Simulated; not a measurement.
The elements of this relaxed trial crystal are hidden behind letters.

```
lattice vectors (Å)
  -1.6133    1.6133    6.3847
   1.6133   -1.6133    6.3847
   1.6133    1.6133   -6.3847
fractional positions
X 0.5000 0.5000 0.0000
Z 0.8277 0.8277 0.0000
Z 0.1723 0.1723 0.0000
Q 0.6786 0.6786 0.0000
Q 0.0000 0.0000 0.0000
Q 0.3214 0.3214 0.0000
```

The calculation used DFT PBE, scalar-relativistic, plane waves, PAW. Plane waves to 420 eV, a 12×12×12 mesh through Γ for the 6-atom cell and 0.02 eV Gaussian smearing; no spin polarisation.

```
Space group                                 : I4/mmm (No. 139)
Conventional cell                           : a = 3.227 Å, c = 12.769 Å
Volume per atom                             : 11.08 Å³
Density                                     : 4.62 g/cm³
Energy over the elements                    : −1.028 eV/atom
Gap on the 12×12×12 mesh of the 6-atom cell : 0.94 eV
```

Energies are uncorrected and count from the elements' standard states at the same level.

**Question.** X is a d-block element of period 5, Z is a p-block element of period 3 and Q is a p-block element of period 2. Which elements are they?

**Answer.** X = Y, Z = Al, Q = N, so the formula is YAl2N3. Density times volume gives a mean mass of 4.62 × 11.08/1.6605 = 30.8 u per atom, and this set has 30.8 u. Y has 6 N at 2.28 Å and 8 Al at 3.17 Å; Al has 1 N at 1.90 Å, 5 N at 2.20–2.28 Å, 4 Al at 3.02 Å and 4 Y at 3.17 Å; N on a site of symmetry 4mm has 1 Al at 1.90 Å, 1 Y at 2.28 Å and 4 Al at 2.28 Å; 1 more site not described. Other sets within the hints have nearly the same mass, so mass alone doesn't settle it; this one was computed.

Kohn–Sham gaps at this level usually fall short of measured ones. A structure relaxed within its symmetry needn't be a true minimum. Another cell of YAl2N3 relaxed alike, in P6_3mc, lies 162 meV/atom lower, so this cell isn't the stable form at this level.

Wall-clock times, where recorded: PBE single point (2 runs, 6 atoms), 4.6 to 22 s each; PBE cell relaxation (3 runs, 6 to 12 atoms), 25 to 73 s each. They ran on one thread of AMD EPYC 7R43 (Zen 3). Launch command: `dft run input.yaml --threads 1 --pin off --max-ram 2560MiB --backend cpu --events-out ev --progress --plain --runs-dir out`. Each time covers all that its run computed. The hosts were shared with other jobs. The program was a development build.
